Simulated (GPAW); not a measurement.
# GePd (Pm-3m) in GPAW: reference runs

Aim: a first look at GePd with PBE, on the cell as given.

Everything below comes from runs of GPAW 26.7.0. Logs are shortened: lines on timing, memory, paths and dates and some standing lists are left out, and cuts for length are marked. The log counts tension as positive stress, the text compression.

## (1) The crystal as given

Symmetry: Pm-3m, No. 221, cubic system. The conventional cell has a = 3.172 Å, b = 3.172 Å, c = 3.172 Å, α = 90.00°, β = 90.00°, γ = 90.00°. Ge (site symmetry m-3m) is surrounded by 8 Pd at 2.75 Å. Around Pd (site symmetry m-3m) lie 8 Ge at 2.75 Å.

The cell was built by a generator and needn't be a form met in nature.

## (2) Single point, PBE

Input file run.py:

```python
from ase import Atoms
from ase.dft.bandgap import bandgap
from ase.io import write
from ase.units import GPa
from gpaw import GPAW, PW

atoms = Atoms(['Ge', 'Pd'],
              cell=[[3.17167, 0.0, 0.0],
                    [0.0, 3.17167, 0.0],
                    [0.0, 0.0, 3.17167]],
              scaled_positions=[[0.0, 0.0, 0.0],
                                [0.5, 0.5, 0.5]],
              pbc=True)

calc = GPAW(mode=PW(600),
            xc='PBE',
            kpts={'size': (8, 8, 8), 'gamma': True},
            occupations={'name': 'fermi-dirac', 'width': 0.05},
            nbands=20,
            convergence={'density': 1e-05, 'energy': 1e-05},
            maxiter=150,
            txt='gpaw.txt')
atoms.calc = calc
energy = atoms.get_potential_energy()
forces = atoms.get_forces()
stress = atoms.get_stress()
calc.write('gs.gpw')
write('result.traj', atoms)
print(f'Energy: {energy:.6f} eV')
print('Forces (eV/A):')
print(forces.round(4))
print('Stress (GPa):', (stress / GPa).round(3))
print('Fermi level:', round(calc.get_fermi_level(), 4), 'eV')
print(f'Gap: {bandgap(calc)[0]:.4f} eV, direct: {bandgap(calc, direct=True)[0]:.4f} eV')
```

Potentials or basis: GPAW PAW data sets (gpaw-data 1.2.1), pw.

The run is started by

```
OMP_NUM_THREADS=1 python run.py
```

gpaw.txt:

```text
__  _  _
 | _ |_)|_||  |
 |__||  | ||/\| - 26.7.0

Input parameters:
  mode=PW(ecut=600.0),
  convergence={'density': 1e-05, 'energy': 1e-05},
  kpts=MonkhorstPack(size=(8, 8, 8), gamma=True),
  maxiter=150,
  nbands=20,
  occupations=Occupations(name='fermi-dirac', width=0.05),
  xc=XC(name='PBE')

Diagonalizing LCAO Hamiltonian
Converting LCAO to pw mode
   .-------.
  /|       |
 * |       |
 | |  Pd   |
 | .-------.
 |/       /
 Ge------*

Atoms  # Å, Bohr magnetons
|   | symbol |        x |        y |        z |    initial magnetic moments |
|---|--------|----------|----------|----------|-----------------------------|
| 0 |     Ge | 0.000000 | 0.000000 | 0.000000 | ( 0.0000,  0.0000,  0.0000) |
| 1 |     Pd | 1.585835 | 1.585835 | 1.585835 | ( 0.0000,  0.0000,  0.0000) |

Unit cell  # Å
| periodic |        x |        y |        z |  lengths |    angles |
|----------|----------|----------|----------|----------|-----------|
|      yes | 3.171670 | 0.000000 | 0.000000 | 3.171670 | 90.000000 |
|      yes | 0.000000 | 3.171670 | 0.000000 | 3.171670 | 90.000000 |
|      yes | 0.000000 | 0.000000 | 3.171670 | 3.171670 | 90.000000 |

Number of symmetries: 48
Symmetry operations  # r_c * U_cc + t_c -> r_c
|    | kind |            matrix            |
|----|------|------------------------------|
|  0 |  E   |  1, 0, 0,  0, 1, 0,  0, 0, 1 |
|  1 |  σ   |  1, 0, 0,  0, 1, 0,  0, 0,-1 |
|  2 |  σ   |  1, 0, 0,  0, 0, 1,  0, 1, 0 |
|  3 |  C4  |  1, 0, 0,  0, 0, 1,  0,-1, 0 |
|  4 |  C4  |  1, 0, 0,  0, 0,-1,  0, 1, 0 |
|  5 |  σ   |  1, 0, 0,  0, 0,-1,  0,-1, 0 |
|  6 |  σ   |  1, 0, 0,  0,-1, 0,  0, 0, 1 |
|  7 |  C2  |  1, 0, 0,  0,-1, 0,  0, 0,-1 |
|  8 |  σ   |  0, 1, 0,  1, 0, 0,  0, 0, 1 |
|  9 |  C2  |  0, 1, 0,  1, 0, 0,  0, 0,-1 |
| 10 |  C3  |  0, 1, 0,  0, 0, 1,  1, 0, 0 |
| 11 |  S6  |  0, 1, 0,  0, 0, 1, -1, 0, 0 |
| 12 |  S6  |  0, 1, 0,  0, 0,-1,  1, 0, 0 |
| 13 |  C3  |  0, 1, 0,  0, 0,-1, -1, 0, 0 |
| 14 |  C4  |  0, 1, 0, -1, 0, 0,  0, 0, 1 |
| 15 |  S4  |  0, 1, 0, -1, 0, 0,  0, 0,-1 |
| 16 |  C3  |  0, 0, 1,  1, 0, 0,  0, 1, 0 |
| 17 |  S6  |  0, 0, 1,  1, 0, 0,  0,-1, 0 |
| 18 |  σ   |  0, 0, 1,  0, 1, 0,  1, 0, 0 |
| 19 |  C4  |  0, 0, 1,  0, 1, 0, -1, 0, 0 |
| 20 |  C2  |  0, 0, 1,  0,-1, 0,  1, 0, 0 |
| 21 |  S4  |  0, 0, 1,  0,-1, 0, -1, 0, 0 |
| 22 |  S6  |  0, 0, 1, -1, 0, 0,  0, 1, 0 |
| 23 |  C3  |  0, 0, 1, -1, 0, 0,  0,-1, 0 |
| 24 |  S6  |  0, 0,-1,  1, 0, 0,  0, 1, 0 |
| 25 |  C3  |  0, 0,-1,  1, 0, 0,  0,-1, 0 |
| 26 |  C4  |  0, 0,-1,  0, 1, 0,  1, 0, 0 |
| 27 |  σ   |  0, 0,-1,  0, 1, 0, -1, 0, 0 |
| 28 |  S4  |  0, 0,-1,  0,-1, 0,  1, 0, 0 |
| 29 |  C2  |  0, 0,-1,  0,-1, 0, -1, 0, 0 |
| 30 |  C3  |  0, 0,-1, -1, 0, 0,  0, 1, 0 |
| 31 |  S6  |  0, 0,-1, -1, 0, 0,  0,-1, 0 |
| 32 |  C4  |  0,-1, 0,  1, 0, 0,  0, 0, 1 |
| 33 |  S4  |  0,-1, 0,  1, 0, 0,  0, 0,-1 |
| 34 |  S6  |  0,-1, 0,  0, 0, 1,  1, 0, 0 |
| 35 |  C3  |  0,-1, 0,  0, 0, 1, -1, 0, 0 |
| 36 |  C3  |  0,-1, 0,  0, 0,-1,  1, 0, 0 |
| 37 |  S6  |  0,-1, 0,  0, 0,-1, -1, 0, 0 |
| 38 |  σ   |  0,-1, 0, -1, 0, 0,  0, 0, 1 |
| 39 |  C2  |  0,-1, 0, -1, 0, 0,  0, 0,-1 |
| 40 |  σ   | -1, 0, 0,  0, 1, 0,  0, 0, 1 |
| 41 |  C2  | -1, 0, 0,  0, 1, 0,  0, 0,-1 |
| 42 |  C2  | -1, 0, 0,  0, 0, 1,  0, 1, 0 |
| 43 |  S4  | -1, 0, 0,  0, 0, 1,  0,-1, 0 |
| 44 |  S4  | -1, 0, 0,  0, 0,-1,  0, 1, 0 |
| 45 |  C2  | -1, 0, 0,  0, 0,-1,  0,-1, 0 |
| 46 |  C2  | -1, 0, 0,  0,-1, 0,  0, 0, 1 |
[... 65 lines left out ...]
    |   4s |  2.000 |     -11.726 |    1.005 |
    |   4p |  2.000 |      -3.896 |    1.005 |
    |    s |        |      15.485 |    1.005 |
    |    p |        |      23.315 |    1.005 |
    |    d |        |       0.000 |    1.005 |

    Using partial waves for Ge as LCAO basis

  Pd:
    name:    Palladium
    Z:       46.0
    valence: 16
    core:    30
    charge:  0.0  # [|e|]
    compensation charges:
      type: gauss
      rc: 0.38  # [Å]
      lmax: 2
    cutoffs:
      filter: 2.38  # [Å]
      core: 2.28  # [Å]
    projectors
    | kind |    occ | energy [eV] | rcut [Å] |
    |------|--------|-------------|----------|
    |   5s |  0.000 |      -3.315 |    1.228 |
    |   4p |  6.000 |     -51.209 |    1.360 |
    |   5p |  0.000 |      -0.314 |    1.360 |
    |   4d | 10.000 |      -4.047 |    1.228 |
    |    s |        |      23.896 |    1.228 |
    |    d |        |      23.165 |    1.228 |

    Using partial waves for Pd as LCAO basis

Reference energy: -194325.128571  # eV

eigensolver:
  PPCG
  Converge bands: occupied
  niter=2

density mixing:
  MSR1-Mixer
  Pratt-step length: 0.05
  Maximum mixing coefficient: 0.75
  Old densities: 10
  SVD Regularization: 0.005
  Good broyden scale: 1.0
  Trust region scale: 1.0
  Backstep threshold: 4.0
  History deletion threshold: 6.0
  Fourier metric: weight=20.0, sigma=0.015

occupation numbers:
  Fermi-Dirac:
    width: 0.0500  # eV

poisson solver:
  ecut: 4800.0  # eV

xc functional:
  name: PBE with 2 nearest neighbor stencil

convergence criteria:
- Maximum integral of absolute [dens]ity change: 1e-05 electrons / valence electron
- Maximum [total energy] change in last 3 cyles: 1e-05 eV / valence electron
- Maximum integral of absolute [eigenst]ate change: 4e-08 eV^2 / valence electron
maximum number of iterations: 150

SCF iterations
|iter     | |      energy | eigst |  dens |
|---------|-|-------------|-------|-------|
|iter:   1| |  -11.104086 | +0.41 |       |
|iter:   2| |  -10.153460 | -1.93 | -0.83 |
|iter:   3| |   -8.959703 | -1.14 | -0.96 |
|iter:   4| |   -8.924700 | -2.60 | -1.54 |
|iter:   5| |   -8.906612 | -2.77 | -1.79 |
|iter:   6| |   -8.906347 | -4.72 | -2.80 |
|iter:   7| |   -8.906329 | -5.24 | -3.24 |
|iter:   8| |   -8.906329c| -6.56 | -3.91 |
|iter:   9| |   -8.906330c| -7.60c| -4.52 |
|iter:  10| |   -8.906330c| -8.18c| -5.07c|

Converged in 10 steps
Energy contributions relative to reference atoms: (reference = -194325.128571)

Energy contributions:
  Kinetic:           5.918533
  Coulomb:          -9.257201
  Zero:             -0.166468
  External:          0.000000
  Xc:               -5.398278
  Entropy:          -0.005833
  Spinorbit:         0.000000
  ----------------------------
  Free energy:      -8.909246
  Extrapolated:     -8.906330

dipole moment: (-10.362372, -10.362372, -10.362372)  # |e|*Ang

Fermi level: 9.617
Eigenvalues  # (at kpt = [0.000, 0.000, 0.000])
| band index |      eig [eV] | occ [0-2] |
|------------|---------------|-----------|
|          0 |       -40.806 |     2.000 |
|          1 |       -40.806 |     2.000 |
|          2 |       -40.806 |     2.000 |
|          3 |        -2.422 |     2.000 |
|          4 |         5.356 |     2.000 |
|          5 |         5.356 |     2.000 |
[... 9 lines left out ...]
|         15 |        28.001 |     0.000 |
|         16 |        28.001 |     0.000 |
|        ... |               |           |
|         19 |        29.470 |     0.000 |

No gap
No difference between direct/indirect transitions

Forces  # eV/Ang
|        x |        y |        z |
|----------|----------|----------|
| -0.00000 | -0.00000 | -0.00000 |  # Ge   0
|  0.00000 |  0.00000 |  0.00000 |  # Pd   1

Stress tensor  # eV/Ang^3
|         x |         y |         z |
|-----------|-----------|-----------|
| -0.001693 | -0.000000 |  0.000000 |
| -0.000000 | -0.001693 |  0.000000 |
|  0.000000 |  0.000000 | -0.001693 |

# Writing to gs.gpw (mode='')
```

Wall time 17 s (1 thread of Arm Neoverse V1, shared host); peak memory 0.15 GiB.

Results:

```yaml
Free_energy: -8.9092 eV
Pressure: 0.3 GPa
Band_gap_on_the_k_mesh: none (metal or under the smearing width)
```

Levels at points of the mesh, in eV from the Fermi level:
```tsv
k point	band 6	band 7	band 8	band 9	band 10	band 11	band 12	band 13	band 14	band 15
(0.00, 0.00, 0.00)	-4.26	-2.34	-2.34	-2.34	2.29	2.29	2.29	6.36	9.30	9.30
(0.50, 0.00, 0.00)	-3.92	-3.53	-3.53	-2.26	-1.13	6.34	6.34	8.03	8.58	9.99
(0.50, 0.50, 0.00)	-3.57	-3.57	-2.98	-2.98	-1.60	-0.47	2.31	5.47	11.98	11.98
(0.50, 0.50, 0.50)	-5.67	-5.08	-1.56	-1.56	3.06	3.06	3.06	3.22	3.22	3.22
```
